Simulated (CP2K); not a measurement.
# BeBr2 at PBE/SZV: moving one setting at a time

Aim: start from a run with usual settings and see what each changed setting does to the results.

Program: CP2K 2026.2. Level of theory: PBE/SZV, atoms fixed, no spin polarisation. These are calculated values, not measurements.

### 1 The structure to begin with

Symmetry: Fm-3m, No. 225, cubic system. Conventional cell: a = 6.477 Å, b = 6.477 Å, c = 6.477 Å, α = 90.00°, β = 90.00°, γ = 90.00°. Around Be (site symmetry m-3m) lie 8 Br at 2.80 Å. Br (site symmetry -43m) is surrounded by 4 Be at 2.80 Å.

Coordinates:

```xyz
3
Lattice="4.5796 0.0000 0.0000 2.2898 3.9661 0.0000 2.2898 1.3220 3.7392" Properties=species:S:1:pos:R:3 pbc="T T T"
Be    0.0000    0.0000    0.0000
Br    2.2898    1.3220    0.9348
Br    6.8694    3.9661    2.8044
```

The structure type (fluorite) is imposed and need not be the compound's stable one.

### 2 The reference run

A small atomic basis brings errors of its own in gap and pressure, and the grid adds noise to the pressure.

File run.inp:

```
&GLOBAL
 PROJECT run
 RUN_TYPE ENERGY_FORCE
 PRINT_LEVEL LOW
&END GLOBAL
&FORCE_EVAL
 METHOD QS
 STRESS_TENSOR ANALYTICAL
 &DFT
  BASIS_SET_FILE_NAME BASIS_MOLOPT
  POTENTIAL_FILE_NAME GTH_POTENTIALS
  &QS
   EXTRAPOLATION USE_GUESS
  &END QS
  &MGRID
   CUTOFF 350
   REL_CUTOFF 50
  &END MGRID
  &XC
   &XC_FUNCTIONAL PBE
   &END XC_FUNCTIONAL
  &END XC
  &KPOINTS
   SCHEME MONKHORST-PACK 5 5 5
   SYMMETRY F
   FULL_GRID F
  &END KPOINTS
  &SCF
   ADDED_MOS 9
   EPS_SCF 1e-6
   MAX_SCF 80
   &DIAGONALIZATION
   &END DIAGONALIZATION
   &MIXING
    METHOD BROYDEN_MIXING
    ALPHA 0.3
   &END MIXING
   &SMEAR
    METHOD FERMI_DIRAC
    ELECTRONIC_TEMPERATURE [K] 232
   &END SMEAR
   &PRINT
    &ITERATION_INFO
    &END ITERATION_INFO
   &END PRINT
  &END SCF
  &PRINT
   &BAND_STRUCTURE
    FILE_NAME bands.bs
    ADDED_MOS 6
    &KPOINT_SET
     UNITS B_VECTOR
     SPECIAL_POINT 0.00000000 0.00000000 0.00000000
     NPOINTS 0
    &END KPOINT_SET
    &KPOINT_SET
     UNITS B_VECTOR
     SPECIAL_POINT 0.50000000 0.00000000 0.50000000
     NPOINTS 0
    &END KPOINT_SET
    &KPOINT_SET
     UNITS B_VECTOR
     SPECIAL_POINT 0.62500000 0.25000000 0.62500000
     NPOINTS 0
    &END KPOINT_SET
    &KPOINT_SET
     UNITS B_VECTOR
     SPECIAL_POINT 0.37500000 0.37500000 0.75000000
     NPOINTS 0
    &END KPOINT_SET
    &KPOINT_SET
     UNITS B_VECTOR
     SPECIAL_POINT 0.50000000 0.50000000 0.50000000
     NPOINTS 0
    &END KPOINT_SET
    &KPOINT_SET
     UNITS B_VECTOR
     SPECIAL_POINT 0.50000000 0.25000000 0.75000000
     NPOINTS 0
    &END KPOINT_SET
    &KPOINT_SET
     UNITS B_VECTOR
     SPECIAL_POINT 0.00000000 0.50000000 0.50000000
     NPOINTS 0
    &END KPOINT_SET
   &END BAND_STRUCTURE
  &END PRINT
 &END DFT
 &SUBSYS
  &CELL
   A 4.57962497 0.00000000 0.00000000
   B 2.28981249 3.96607156 0.00000000
   C 2.28981249 1.32202385 3.73924813
  &END CELL
  &COORD
   SCALED
   Be 0.00000000 0.00000000 0.00000000
   Br 0.25000000 0.25000000 0.25000000
   Br 0.75000000 0.75000000 0.75000000
  &END COORD
  &KIND Be
   BASIS_SET SZV-MOLOPT-SR-GTH
   POTENTIAL GTH-PBE
  &END KIND
  &KIND Br
   BASIS_SET SZV-MOLOPT-SR-GTH
   POTENTIAL GTH-PBE
  &END KIND
 &END SUBSYS
 &PRINT
  &STRESS_TENSOR
  &END STRESS_TENSOR
  &FORCES
  &END FORCES
 &END PRINT
&END FORCE_EVAL
```

Run with:

```console
cp2k.psmp -i run.inp
```

Output, cut to the lines that bear on the results:

```text
CP2K| version string:                                       CP2K version 2026.2
[...]
                             - Atoms:                                          3
[...]
                             - Spherical basis functions:                     10
[...]
 Number of electrons:                                                         18
[...]
     1 NoMix/Diag. 0.30E+00    0.3     1.50881681       -41.5911141141 -4.16E+01
[...]
    10 Broy./Diag. 0.30E+00    0.3     0.00000030       -41.3171689967  5.32E-08
  *** SCF run converged in    10 steps ***
[...]
  Overlap energy of the core charge distribution:               0.00000000000000
  Self energy of the core charge distribution:                -69.17832278270181
  Core Hamiltonian energy:                                     13.92399174732885
  Hartree energy:                                              22.16352904715473
  Exchange-correlation energy:                                 -8.22632654654113
  Electronic entropic energy:                                  -0.00004046192687
  Fermi energy:                                                 0.18066999775861
  Total energy:                                               -41.31716899668623
  Total energy (extrapolated to T->0):                        -41.31714876572279
[...]
 ENERGY| Total FORCE_EVAL ( QS ) energy [hartree]            -41.317169393725308
 FORCES| Atomic forces [hartree/bohr]
 FORCES|   Atom     x               y               z               |f|
 FORCES|      1 -1.70047668E-09 -7.29254607E-08 -6.20743606E-08   9.57822566E-08
 FORCES|      2  1.68213651E-05  9.72845037E-06  6.85978612E-06   2.06072254E-05
 FORCES|      3 -1.68212554E-05 -9.65720554E-06 -6.79910377E-06   2.05534441E-05
 FORCES| Sum    -1.59079456E-09 -1.68062880E-09 -1.39200582E-09
 FORCES| Total atomic force                                       2.70052230E-09
 STRESS| Analytical stress tensor [bar]
 STRESS|                        x                   y                   z
 STRESS|      x        1.57211942322E+05   3.69780489758E+03   2.61474302228E+03
 STRESS|      y        3.69780489758E+03   1.52942163334E+05   1.50958980440E+03
 STRESS|      z        2.61474302228E+03   1.50958980440E+03   1.51874909085E+05
 STRESS| 1/3 Trace                                             1.54009671580E+05
 STRESS| Determinant                                           3.64827970445E+15
[...]
```

Wall time 4.3 s (2 threads of Arm Neoverse N1, shared host); peak memory 0.23 GiB.

No gap; pressure 15.4 GPa.

### 3 Change: REL_CUTOFF = 80

Edit run.inp of step 2 so:

```diff
@@ -16,3 +16,3 @@
    CUTOFF 350
-   REL_CUTOFF 50
+   REL_CUTOFF 80
   &END MGRID
```

Run with:

```console
cp2k.psmp -i run.inp
```

Output, cut to the lines that bear on the results:

```text
CP2K| version string:                                       CP2K version 2026.2
[...]
                             - Atoms:                                          3
[...]
                             - Spherical basis functions:                     10
[...]
 Number of electrons:                                                         18
[...]
     1 NoMix/Diag. 0.30E+00    0.3     1.50881671       -41.5911137734 -4.16E+01
[...]
    10 Broy./Diag. 0.30E+00    0.4     0.00000030       -41.3171686185  5.33E-08
  *** SCF run converged in    10 steps ***
[...]
  Overlap energy of the core charge distribution:               0.00000000000000
  Self energy of the core charge distribution:                -69.17832278270181
  Core Hamiltonian energy:                                     13.92399172769961
  Hartree energy:                                              22.16352954940701
  Exchange-correlation energy:                                 -8.22632665099121
  Electronic entropic energy:                                  -0.00004046192690
  Fermi energy:                                                 0.18067004337582
  Total energy:                                               -41.31716861851326
  Total energy (extrapolated to T->0):                        -41.31714838754981
[...]
 ENERGY| Total FORCE_EVAL ( QS ) energy [hartree]            -41.317169015552551
 FORCES| Atomic forces [hartree/bohr]
 FORCES|   Atom     x               y               z               |f|
 FORCES|      1 -1.70049603E-09 -7.29254460E-08 -6.20743047E-08   9.57822095E-08
 FORCES|      2  1.67332202E-05  9.67755986E-06  6.82380105E-06   2.04992703E-05
 FORCES|      3 -1.67331105E-05 -9.60631504E-06 -6.76311873E-06   2.04454898E-05
 FORCES| Sum    -1.59081368E-09 -1.68062639E-09 -1.39198493E-09
 FORCES| Total atomic force                                       2.70052130E-09
 STRESS| Analytical stress tensor [bar]
 STRESS|                        x                   y                   z
 STRESS|      x        1.57208062307E+05   3.69627501260E+03   2.61366123024E+03
 STRESS|      y        3.69627501260E+03   1.52940049878E+05   1.50896523160E+03
 STRESS|      z        2.61366123024E+03   1.50896523160E+03   1.51873237268E+05
 STRESS| 1/3 Trace                                             1.54007116484E+05
 STRESS| Determinant                                           3.64810181155E+15
[...]
```

It took 5.3 s on 2 threads of Arm Neoverse N1, shared host; peak memory 0.23 GiB.

Neither run has a gap; the energy moves by 0.0 meV/atom.

### 4 Change: REL_CUTOFF = 30

Edit run.inp of step 3 so:

```diff
@@ -16,3 +16,3 @@
    CUTOFF 350
-   REL_CUTOFF 80
+   REL_CUTOFF 30
   &END MGRID
```

Run with:

```console
cp2k.psmp -i run.inp
```

Output, cut to the lines that bear on the results:

```text
CP2K| version string:                                       CP2K version 2026.2
[...]
                             - Atoms:                                          3
[...]
                             - Spherical basis functions:                     10
[...]
 Number of electrons:                                                         18
[...]
     1 NoMix/Diag. 0.30E+00    0.2     1.50880993       -41.5911105051 -4.16E+01
[...]
    10 Broy./Diag. 0.30E+00    0.3     0.00000029       -41.3171682700  9.00E-08
  *** SCF run converged in    10 steps ***
[...]
  Overlap energy of the core charge distribution:               0.00000000000000
  Self energy of the core charge distribution:                -69.17832278270181
  Core Hamiltonian energy:                                     13.92399296326102
  Hartree energy:                                              22.16352384363472
  Exchange-correlation energy:                                 -8.22632183227082
  Electronic entropic energy:                                  -0.00004046192686
  Fermi energy:                                                 0.18067063445246
  Total energy:                                               -41.31716827000373
  Total energy (extrapolated to T->0):                        -41.31714803904030
[...]
 ENERGY| Total FORCE_EVAL ( QS ) energy [hartree]            -41.317168663433108
 FORCES| Atomic forces [hartree/bohr]
 FORCES|   Atom     x               y               z               |f|
 FORCES|      1 -1.69789074E-09 -7.29194564E-08 -6.20689435E-08   9.57741286E-08
 FORCES|      2  1.69235831E-05  9.78746487E-06  6.90151155E-06   2.07324142E-05
 FORCES|      3 -1.69234782E-05 -9.71622668E-06 -6.84083368E-06   2.06786407E-05
 FORCES| Sum    -1.59294860E-09 -1.68127205E-09 -1.39107658E-09
 FORCES| Total atomic force                                       2.70171334E-09
 STRESS| Analytical stress tensor [bar]
 STRESS|                        x                   y                   z
 STRESS|      x        1.57211522451E+05   3.69460005583E+03   2.61247685971E+03
 STRESS|      y        3.69460005583E+03   1.52945444053E+05   1.50828144876E+03
 STRESS|      z        2.61247685971E+03   1.50828144876E+03   1.51879114883E+05
 STRESS| 1/3 Trace                                             1.54012027129E+05
 STRESS| Determinant                                           3.64845528714E+15
[...]
```

Wall time 3.8 s (2 threads of Arm Neoverse N1, shared host); peak memory 0.23 GiB.

Neither run has a gap; the energy moves by 0.0 meV/atom.

### 5 Change: CUTOFF = 120

Edit run.inp of step 4 so:

```diff
@@ -15,4 +15,4 @@
   &MGRID
-   CUTOFF 350
-   REL_CUTOFF 30
+   CUTOFF 120
+   REL_CUTOFF 50
   &END MGRID
```

Run with:

```console
cp2k.psmp -i run.inp
```

Output, cut to the lines that bear on the results:

```text
CP2K| version string:                                       CP2K version 2026.2
[...]
                             - Atoms:                                          3
[...]
                             - Spherical basis functions:                     10
[...]
 Number of electrons:                                                         18
[...]
     1 NoMix/Diag. 0.30E+00    0.2     1.48245134       -41.6467696682 -4.16E+01
[...]
    10 Broy./Diag. 0.30E+00    0.3     0.00000023       -41.3639539233  7.82E-07
  *** SCF run converged in    10 steps ***
[...]
  Overlap energy of the core charge distribution:               0.00000000000000
  Self energy of the core charge distribution:                -69.17832278270181
  Core Hamiltonian energy:                                     13.91289032295326
  Hartree energy:                                              22.17248629971748
  Exchange-correlation energy:                                 -8.27096729898355
  Electronic entropic energy:                                  -0.00004046429268
  Fermi energy:                                                 0.17882385225991
  Total energy:                                               -41.36395392330720
  Total energy (extrapolated to T->0):                        -41.36393369116086
[...]
 ENERGY| Total FORCE_EVAL ( QS ) energy [hartree]            -41.363954336863991
 FORCES| Atomic forces [hartree/bohr]
 FORCES|   Atom     x               y               z               |f|
 FORCES|      1 -2.26105384E-09 -7.66105563E-08 -6.35262952E-08   9.95483796E-08
 FORCES|      2 -2.07010887E-03 -1.19516352E-03 -8.45130288E-04   2.53535240E-03
 FORCES|      3  2.07010978E-03  1.19523850E-03  8.45192782E-04   2.53540932E-03
 FORCES| Sum    -1.35031665E-09 -1.62577375E-09 -1.03257676E-09
 FORCES| Total atomic force                                       2.35217136E-09
 STRESS| Analytical stress tensor [bar]
 STRESS|                        x                   y                   z
 STRESS|      x        2.67328567740E+05   5.54649703462E+04   3.92196591483E+04
 STRESS|      y        5.54649703462E+04   2.03283224763E+05   2.26434466989E+04
 STRESS|      z        3.92196591483E+04   2.26434466989E+04   1.87272099129E+05
 STRESS| 1/3 Trace                                             2.19294630544E+05
 STRESS| Determinant                                           9.24964875137E+15
[...]
```

Run time: 3.5 s. Hardware: 2 threads of Arm Neoverse N1, shared host; peak memory 0.16 GiB.

Neither run has a gap; the energy moves by -424.4 meV/atom.

### 6 Change: EPS_SCF = 1e-4

Edit run.inp of step 5 so:

```diff
@@ -15,3 +15,3 @@
   &MGRID
-   CUTOFF 120
+   CUTOFF 350
    REL_CUTOFF 50
@@ -29,3 +29,3 @@
    ADDED_MOS 9
-   EPS_SCF 1e-6
+   EPS_SCF 1e-4
    MAX_SCF 80
```

Run with:

```console
cp2k.psmp -i run.inp
```

Output, cut to the lines that bear on the results:

```text
CP2K| version string:                                       CP2K version 2026.2
[...]
                             - Atoms:                                          3
[...]
                             - Spherical basis functions:                     10
[...]
 Number of electrons:                                                         18
[...]
     1 NoMix/Diag. 0.30E+00    0.3     1.50881681       -41.5911141141 -4.16E+01
[...]
     8 Broy./Diag. 0.30E+00    0.4     0.00001728       -41.3171709491  3.57E-05
  *** SCF run converged in     8 steps ***
[...]
  Overlap energy of the core charge distribution:               0.00000000000000
  Self energy of the core charge distribution:                -69.17832278270181
  Core Hamiltonian energy:                                     13.92398541934745
  Hartree energy:                                              22.16351753159069
  Exchange-correlation energy:                                 -8.22631065544308
  Electronic entropic energy:                                  -0.00004046192692
  Fermi energy:                                                 0.18066817850704
  Total energy:                                               -41.31717094913367
  Total energy (extrapolated to T->0):                        -41.31715071817021
[...]
 ENERGY| Total FORCE_EVAL ( QS ) energy [hartree]            -41.317169393728335
 FORCES| Atomic forces [hartree/bohr]
 FORCES|   Atom     x               y               z               |f|
 FORCES|      1 -1.70419296E-09 -7.29276483E-08 -6.20792888E-08   9.57871822E-08
 FORCES|      2  1.68169802E-05  9.72591709E-06  6.85799488E-06   2.06018538E-05
 FORCES|      3 -1.68168690E-05 -9.65467133E-06 -6.79730852E-06   2.05480696E-05
 FORCES| Sum    -1.59295959E-09 -1.68188528E-09 -1.39292993E-09
 FORCES| Total atomic force                                       2.70305607E-09
 STRESS| Analytical stress tensor [bar]
 STRESS|                        x                   y                   z
 STRESS|      x        1.57211009866E+05   3.69780206896E+03   2.61474102215E+03
 STRESS|      y        3.69780206896E+03   1.52941234150E+05   1.50958865097E+03
 STRESS|      z        2.61474102215E+03   1.50958865097E+03   1.51873980723E+05
 STRESS| 1/3 Trace                                             1.54008741579E+05
 STRESS| Determinant                                           3.64821356456E+15
[...]
```

Run time: 3.7 s. Hardware: 2 threads of Arm Neoverse N1, shared host; peak memory 0.22 GiB.

Neither run has a gap; the energy moves by 0.0 meV/atom.

### 7 Change: KPOINTS = 3x3x3

Edit run.inp of step 6 so:

```diff
@@ -23,3 +23,3 @@
   &KPOINTS
-   SCHEME MONKHORST-PACK 5 5 5
+   SCHEME MONKHORST-PACK 3 3 3
    SYMMETRY F
@@ -29,3 +29,3 @@
    ADDED_MOS 9
-   EPS_SCF 1e-4
+   EPS_SCF 1e-6
    MAX_SCF 80
```

Run with:

```console
cp2k.psmp -i run.inp
```

Output, cut to the lines that bear on the results:

```text
CP2K| version string:                                       CP2K version 2026.2
[...]
                             - Atoms:                                          3
[...]
                             - Spherical basis functions:                     10
[...]
 Number of electrons:                                                         18
[...]
     1 NoMix/Diag. 0.30E+00    0.2     1.51944645       -41.5911141141 -4.16E+01
[...]
    11 Broy./Diag. 0.30E+00    0.3     0.00000013       -41.3159638768  2.17E-08
  *** SCF run converged in    11 steps ***
[...]
  Overlap energy of the core charge distribution:               0.00000000000000
  Self energy of the core charge distribution:                -69.17832278270181
  Core Hamiltonian energy:                                     13.92705842563722
  Hartree energy:                                              22.16165530788900
  Exchange-correlation energy:                                 -8.22616750431308
  Electronic entropic energy:                                  -0.00018732331579
  Fermi energy:                                                 0.17401086813816
  Total energy:                                               -41.31596387680447
  Total energy (extrapolated to T->0):                        -41.31587021514657
[...]
 ENERGY| Total FORCE_EVAL ( QS ) energy [hartree]            -41.315964115471026
 FORCES| Atomic forces [hartree/bohr]
 FORCES|   Atom     x               y               z               |f|
 FORCES|      1 -1.90025993E-09 -5.25527931E-08 -3.92257546E-08   6.56053875E-08
 FORCES|      2  1.63578011E-05  9.42091594E-06  6.61931181E-06   2.00036647E-05
 FORCES|      3 -1.63577115E-05 -9.37043107E-06 -6.58164796E-06   1.99674183E-05
 FORCES| Sum    -1.81069451E-09 -2.06792292E-09 -1.56189957E-09
 FORCES| Total atomic force                                       3.16140002E-09
 STRESS| Analytical stress tensor [bar]
 STRESS|                        x                   y                   z
 STRESS|      x        1.60537992242E+05   3.70025278213E+03   2.61647385438E+03
 STRESS|      y        3.70025278213E+03   1.56265505878E+05   1.51058244589E+03
 STRESS|      z        2.61647385438E+03   1.51058244589E+03   1.55197728465E+05
 STRESS| 1/3 Trace                                             1.57333742195E+05
 STRESS| Determinant                                           3.88984385736E+15
[...]
```

It took 3.8 s on 2 threads of Arm Neoverse N1, shared host; peak memory 0.22 GiB.

Neither run has a gap; the energy moves by +10.9 meV/atom.

### 8 Change: MAX_SCF = 2

Edit run.inp of step 7 so:

```diff
@@ -23,3 +23,3 @@
   &KPOINTS
-   SCHEME MONKHORST-PACK 3 3 3
+   SCHEME MONKHORST-PACK 5 5 5
    SYMMETRY F
@@ -30,3 +30,3 @@
    EPS_SCF 1e-6
-   MAX_SCF 80
+   MAX_SCF 2
    &DIAGONALIZATION
```

Run with:

```console
cp2k.psmp -i run.inp
```

Output:

```text
[... start of the log left out ...]
 * /| |                                                                        *
 *******************************************************************************

 ===== Routine Calling Stack =====

            4 scf_env_do_scf
            3 qs_energies
            2 qs_forces
            1 CP2K

Program received signal SIGABRT: Process abort signal.

Backtrace for this error:
#0  0x5ee173edf957 in ???
#1  0x5ee194794cac in __pthread_kill_implementation
#2  0x5ee19473bfb7 in raise
#3  0x5ee194725d37 in abort
#4  0x5ee1745b2d83 in ???
#5  0x5ee1745b4297 in ???
#6  0x5ee1754899ab in ???
#7  0x5ee175493c7b in ???
#8  0x5ee17530555b in ???
#9  0x5ee174194d13 in ???
#10  0x5ee173f8a0cf in ???
#11  0x5ee17486745f in ???
#12  0x5ee174869d0b in ???
#13  0x5ee173f80db3 in ???
#14  0x5ee173f7ef13 in ???
#15  0x5ee194726573 in __libc_start_call_main
#16  0x5ee194726657 in __libc_start_main_impl
#17  0x5ee173f7f06f in ???
#18  0xffffffffffffffff in ???
```

Run time: 1.3 s. Hardware: 2 threads of Arm Neoverse N1, shared host; peak memory 0.22 GiB.

The run did not converge: «SCF run NOT converged».

### 9 Results

| change | ends | gap (eV) | energy (meV/atom) | pressure (GPa) | time |
| --- | --- | --- | --- | --- | --- |
| none | converged | -1.20 | 0 | 15.4 | 4.3 s |
| REL_CUTOFF = 80 | converged | 0.00 | 0.0 | 0.0 | 5.3 s |
| REL_CUTOFF = 30 | converged | 0.00 | 0.0 | 0.0 | 3.8 s |
| CUTOFF = 120 | converged | 0.00 | -424.4 | +6.5 | 3.5 s |
| EPS_SCF = 1e-4 | converged | 0.00 | 0.0 | 0.0 | 3.7 s |
| KPOINTS = 3x3x3 | converged | 0.00 | +10.9 | +0.3 | 3.8 s |
| MAX_SCF = 2 | not converged | – | – | – | 1.3 s |

The first row holds values, the others changes from it. Keys are the program's: temperature in eV (tblite) or K (CP2K), cutoffs in Ry, CUTOFP in Å. Among the numerical settings, CUTOFF = 120 moves the energy most (-424.4 meV/atom). 1 of the 6 changes gave no result. The changed runs test settings; they are no properties of the crystal.
